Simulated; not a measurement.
This CsSb structure is the end of a relaxation. The cell was found from a structure generator's guess, not taken from experiment.

Method: DFT PBE, scalar-relativistic, plane waves, PAW. Cutoff 420 eV, Γ-centred mesh, Gaussian smearing, no spin polarisation.

```
CELL_PARAMETERS angstrom
3.67976 0.00000 0.00000
0.00000 6.04146 0.00000
0.00000 0.00000 7.76117
ATOMIC_POSITIONS crystal
Cs 0.50000 0.50000 0.00000
Cs 0.50000 0.50000 0.50000
Sb 0.00000 0.00000 0.81267
Sb 0.00000 0.00000 0.18733
```

The zero of energy is the elements' standard structures at the same level; no fitted shifts are applied.

Q: Find its symmetry and describe it.

A: Pmmm (No. 47). Conventional cell: a = 3.680 Å, b = 6.041 Å, c = 7.761 Å. Around Cs on its first site lie 4 Cs at 3.68–3.88 Å and 8 Sb at 3.82 Å; around Cs on its second site lie 4 Cs at 3.68–3.88 Å and 8 Sb at 4.29 Å; Sb is surrounded by 1 Sb at 2.91 Å, 2 Sb at 3.68 Å, 4 Cs at 3.82 Å and 4 Cs at 4.29 Å.

Q: What is its formation energy per atom?

A: −0.27 eV/atom. A negative formation energy is needed for stability but isn't enough: competing phases decide.

Q: Is it a metal?

A: Yes, bands cross the Fermi level on the 14×8×6 mesh.

The last run used a 14×8×6 mesh (in the run's order of axes) for its 4-atom cell and Gaussian smearing of 0.10 eV. These runs have no spin–orbit coupling, which can matter for Sb. This cell was reached by moving the atoms of another relaxed cell at random and relaxing again, last within the group found; it had no such test of its own.

Wall time of the runs with 4 atoms in the input, where recorded: PBE single point, 3.5 s; PBE cell relaxation, 2.4 min. They ran on one thread of AMD EPYC 9R14 (Zen 4). Launch command: `dft run input.yaml --threads 1 --pin off --max-ram 2048MiB --backend cpu --events-out ev --progress --plain --runs-dir out`. This isn't a like-for-like benchmark. The hosts were shared with other jobs. The program was a development build.
